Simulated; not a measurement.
An As vacancy in zincblende BAs, 63 atoms, charge +2

All numbers below come from DFT, PBEsol, PAW, plane waves.

Command:

```sh
dft run in.yaml --threads 8 --pin off --max-ram 118750MiB --runs-dir r --events-out ev --progress --plain --backend cuda --devices 0,
```

The input less its lattice and atoms (starting moments on atoms near the defect: 1 μB in all):

```yaml
crystal:
  symmetry: { detect: false }
kpoints:
  mp_grid: { grid: [1, 1, 1], shift: [0.25, 0.25, 0.25] }
hamiltonian:
  xc: pbesol
total_charge: 2
magnetization:
  spin_polarized: true
scf:
  occupations: { method: fermi_dirac, width: 0.01 }
relax:
  f_tol: 0.03
  max_steps: 80
  escape_saddle: false
  adjacent_minimum: "off"
output:
  forces: true
  eigenvalues: true
  populations: true
  charged_corrections: { epsilon: 9.8 }
```

Start:

```xyz
63
Lattice="9.5358 0.0000 0.0000 0.0000 9.5358 0.0000 0.0000 0.0000 9.5358" Properties=species:S:1:pos:R:3 pbc="T T T"
B     9.5221    9.5307    9.5357
B     9.5329    0.0298    4.7881
B     9.5296    4.7626    9.5024
B     0.0159    4.7497    4.7453
B     4.7546    0.0104    0.0098
B     4.7882    0.0104    4.7681
B     4.7565    4.7836    9.5102
B     4.7236    4.7679    4.7943
B     2.4010    2.3852    0.0123
B     2.3789    2.3841    4.7467
B     2.3551    7.1425    0.0046
B     2.3724    7.1717    4.7642
B     7.1496    2.3830    9.5340
B     7.1411    2.3614    4.7835
B     7.1332    7.1209    9.5299
B     7.1707    7.1661    4.7655
B     2.3482    9.4962    2.3795
B     2.3950    9.5301    7.1433
B     2.3649    4.7813    2.3824
B     2.4358    4.7577    7.1192
B     7.1273    0.0043    2.3911
B     7.1510    9.5331    7.1237
B     7.1613    4.7696    2.3762
B     7.1271    4.7694    7.1850
B     0.0207    2.4095    2.4213
B     0.0029    2.3623    7.1758
B     9.5167    7.1610    2.3770
B     9.5295    7.1784    7.1513
B     4.7884    2.3390    2.4062
B     4.7949    2.3773    7.1235
B     4.7912    7.1483    2.4259
B     4.7845    7.1239    7.1571
As    1.1766    1.2227    1.1645
As    1.1625    1.1597    6.0086
As    1.2061    5.9706    1.1841
As    1.2034    5.9561    5.9552
As    5.9741    1.1711    1.1775
As    5.9292    1.2038    5.9657
As    5.9514    5.9559    1.2096
As    3.5712    3.5487    1.2037
As    3.5807    3.6035    5.9277
As    3.5774    8.3532    1.1872
As    3.5715    8.3606    5.9798
As    8.3196    3.5560    1.1745
As    8.3661    3.5728    5.9676
As    8.3336    8.3745    1.1788
As    8.3363    8.3562    5.9845
As    3.5929    1.2023    3.5610
As    3.5639    1.1589    8.3294
As    3.5877    5.9547    3.5668
As    3.6069    5.9558    8.3269
As    8.3364    1.1789    3.5796
As    8.3515    1.1965    8.3489
As    8.3609    5.9613    3.5551
As    8.3783    6.0176    8.3592
As    1.2079    3.5288    3.6120
As    1.1896    3.6068    8.3215
As    1.1813    8.3507    3.5706
As    1.1934    8.3489    8.3179
As    5.9407    3.5646    3.5681
As    5.9509    3.5688    8.3621
As    5.9719    8.3786    3.5815
As    6.0128    8.3466    8.3203
```

Steps:

| step | energy less the first (eV) | largest force component (eV/Å) |
| --- | --- | --- |
| start | 0.000 | 1.203 |
| 1 | -0.842 | 0.586 |
| 2 | -1.016 | 0.165 |
| 3 | -1.022 | 0.119 |
| 4 | -1.034 | 0.029 |

A structure on the way, about -0.84 eV from the start:

```
B As
1.0
     9.53576    0.00000    0.00000
     0.00000    9.53576    0.00000
     0.00000    0.00000    9.53576
B As
32 31
Direct
  0.99817 0.00039 0.00082
  0.00013 0.00024 0.50143
  0.00019 0.50068 0.99750
  0.00134 0.49860 0.49990
  0.49973 0.00067 0.00051
  0.50040 0.00222 0.50015
  0.50025 0.49923 0.99997
  0.49302 0.49445 0.49665
  0.24944 0.24859 0.00250
  0.25089 0.25572 0.49755
  0.25015 0.74765 0.00026
  0.24702 0.75121 0.50016
  0.74996 0.25140 0.00060
  0.75023 0.24641 0.49982
  0.75148 0.75100 0.00054
  0.75503 0.75472 0.49408
  0.25116 0.99888 0.25073
  0.25059 0.99893 0.74982
  0.25322 0.50141 0.25197
  0.24781 0.49903 0.75034
  0.74880 0.99908 0.25104
  0.75017 0.99822 0.75112
  0.75005 0.50056 0.24679
  0.75381 0.49469 0.75291
  0.00130 0.25069 0.25043
  0.99984 0.24909 0.74890
  0.99988 0.74874 0.25302
  0.99965 0.75108 0.75291
  0.49952 0.25276 0.25351
  0.50185 0.24652 0.74975
  0.50110 0.74986 0.24832
  0.49366 0.75196 0.75305
  0.12484 0.12385 0.12513
  0.12679 0.12589 0.62343
  0.12694 0.62376 0.12582
  0.12372 0.62605 0.62447
  0.62360 0.12639 0.12663
  0.62536 0.12453 0.62524
  0.62597 0.62632 0.12237
  0.37386 0.37471 0.12345
  0.37628 0.37823 0.62911
  0.37485 0.87555 0.12315
  0.37435 0.87516 0.62161
  0.87549 0.37594 0.12327
  0.87373 0.37444 0.62076
  0.87666 0.87518 0.12699
  0.87385 0.87354 0.62741
  0.37561 0.12795 0.37525
  0.37358 0.12392 0.87503
  0.37757 0.63017 0.37645
  0.37703 0.61973 0.87330
  0.87585 0.12382 0.37430
  0.87501 0.12666 0.87459
  0.87413 0.62054 0.37505
  0.87352 0.62767 0.87440
  0.12489 0.37552 0.37372
  0.12383 0.37390 0.87521
  0.12572 0.87668 0.37392
  0.12550 0.87483 0.87612
  0.62890 0.37682 0.37597
  0.62293 0.37554 0.87350
  0.62160 0.87504 0.37542
  0.62648 0.87223 0.87300
```

End:

```
B As
1.0
     9.53576    0.00000    0.00000
     0.00000    9.53576    0.00000
     0.00000    0.00000    9.53576
B As
32 31
Direct
  0.00029 0.99991 0.00061
  0.00040 0.00012 0.50063
  0.00026 0.50001 0.00064
  0.00045 0.49980 0.50041
  0.50038 0.99996 0.00058
  0.49993 0.00037 0.50026
  0.50029 0.49999 0.00040
  0.49045 0.49017 0.49088
  0.25006 0.24984 0.00076
  0.25015 0.24987 0.49989
  0.25087 0.75031 0.99986
  0.24916 0.74993 0.50069
  0.75048 0.25035 0.99992
  0.75033 0.24883 0.50068
  0.75006 0.74962 0.00100
  0.75699 0.75721 0.49243
  0.25014 0.99997 0.25023
  0.25019 0.99989 0.75059
  0.25079 0.49918 0.25104
  0.24916 0.49983 0.75075
  0.75054 0.99990 0.25070
  0.75035 0.00006 0.75090
  0.75011 0.49984 0.24953
  0.75703 0.49253 0.75661
  0.00035 0.24989 0.25022
  0.99998 0.24997 0.75059
  0.00000 0.75034 0.25098
  0.00052 0.74975 0.75075
  0.49955 0.25021 0.25078
  0.50022 0.24882 0.75082
  0.50025 0.74977 0.24946
  0.49283 0.75697 0.75630
  0.12514 0.12524 0.12482
  0.12544 0.12566 0.62473
  0.12529 0.62511 0.12469
  0.12476 0.62519 0.62429
  0.62498 0.12559 0.12475
  0.62486 0.12488 0.62424
  0.62497 0.62524 0.12439
  0.37525 0.37554 0.12437
  0.37568 0.37593 0.62645
  0.37542 0.87540 0.12433
  0.37618 0.87388 0.62310
  0.87518 0.37552 0.12439
  0.87376 0.37623 0.62310
  0.87476 0.87501 0.12464
  0.87414 0.87429 0.62538
  0.37510 0.12563 0.37457
  0.37506 0.12492 0.87489
  0.37604 0.62776 0.37557
  0.37663 0.62311 0.87266
  0.87533 0.12498 0.37467
  0.87510 0.12529 0.87454
  0.87311 0.62310 0.37628
  0.87389 0.62666 0.87353
  0.12520 0.37548 0.37461
  0.12472 0.37532 0.87486
  0.12479 0.87551 0.37481
  0.12514 0.87522 0.87437
  0.62721 0.37617 0.37545
  0.62314 0.37647 0.87301
  0.62315 0.87353 0.37607
  0.62624 0.87417 0.87362
```

Self-consistency was reached.

Time: 9.2 s of wall time on one NVIDIA GB300 with 8 processor threads, on a host shared with other runs; peak host memory 2 GiB.

Question: How much energy did the relaxation gain, and which atom moved most?

Answer: 1.03 eV in 4 steps, from a start with small random displacements; atom 8 (B) moved 0.15 Å, the median atom 0.03 Å (drift of the whole cell removed).

The moment started at 1 μB and ended at 0.9 μB; no other spin state is shown. The one k point has no symmetry partners, which can distort the end along one axis.
